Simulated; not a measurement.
Method: DFT PBE, scalar-relativistic, plane waves, PAW. Settings: cutoff 420 eV, Γ-centred meshes spaced at most about 0.3 Å⁻¹, and about 0.25 Å⁻¹ or finer for metals (2π included), Gaussian smearing. Collinear spin in cells that started with moments and kept them past the coarse steps, no spin elsewhere.

These are static total energies at zero pressure. All come from trial cells, and lower structures may exist.

Question: Order these relaxed structures of RuF3 by energy, lowest first, with the energy over the lowest of them.
1.

Space group P-6m2 (No. 187). a = 5.852 Å, b = 5.852 Å, c = 3.018 Å, α = 90.00°, β = 90.00°, γ = 120.00°
```csv
atom,site,symmetry,x,y,z
Ru,1b,-6m2,0.0000,0.0000,0.5000
F,3j,mm2,0.8630,0.1370,0.0000
```

2.

Space group P-62m (No. 189). a = 5.534 Å, b = 5.534 Å, c = 2.721 Å, α = 90.00°, β = 90.00°, γ = 120.00°
```json
{"atom": "Ru", "site": "1a", "symmetry": "-62m", "x": "0.0000", "y": "0.0000", "z": "0.0000"}
{"atom": "F", "site": "3f", "symmetry": "m2m", "x": "0.6706", "y": "0.0000", "z": "0.0000"}
```

3.

Space group Im-3m (No. 229). a = 4.464 Å, b = 4.464 Å, c = 4.464 Å, α = 90.00°, β = 90.00°, γ = 90.00°
```csv
atom,site,symmetry,x,y,z
Ru,2a,m-3m,0.0000,0.0000,0.0000
F,6b,4/mm.m,0.5000,0.0000,0.0000
```

Answer: 2 (0 meV/atom), 1 (42 meV/atom), 3 (596 meV/atom). Forms: 2 P-62m, moments up to 0.2 μB; 1 P-6m2, moments up to 0.6 μB; 3 Im-3m, moments up to 2.4 μB. Counting F atoms around Ru (those within 1.25 times the shortest such distance or 1.15 times the sum of covalent radii): cell 2 has Ru 3; cell 1 has Ru 6; cell 3 has Ru 6.

No dispersion correction is applied, so the spacing and binding between layers, chains or molecules are poorly described (P-62m, P-6m2), and this can change margins and order among such cells. The magnetic state reached may not be the lowest. Cells relaxed within their symmetry can be saddle points. The part of the Crystallography Open Database at hand lists RuF3 in space group No. 167, which no cell shown has. Some types were kept out of the candidates beforehand, so the set may lack a known form.

Timing: 3 of the runs behind this (PBE cell relaxation; inputs of 4 atoms) took 42 s to 2.7 min of wall time each, on one thread of Intel Xeon 6975P-C (Granite Rapids). Launch command: `dft run input.yaml --threads 1 --pin off --max-ram 2560MiB --backend cpu --events-out ev --progress --plain --runs-dir out`. The hosts were shared, so the times are rough. The program was a development build.
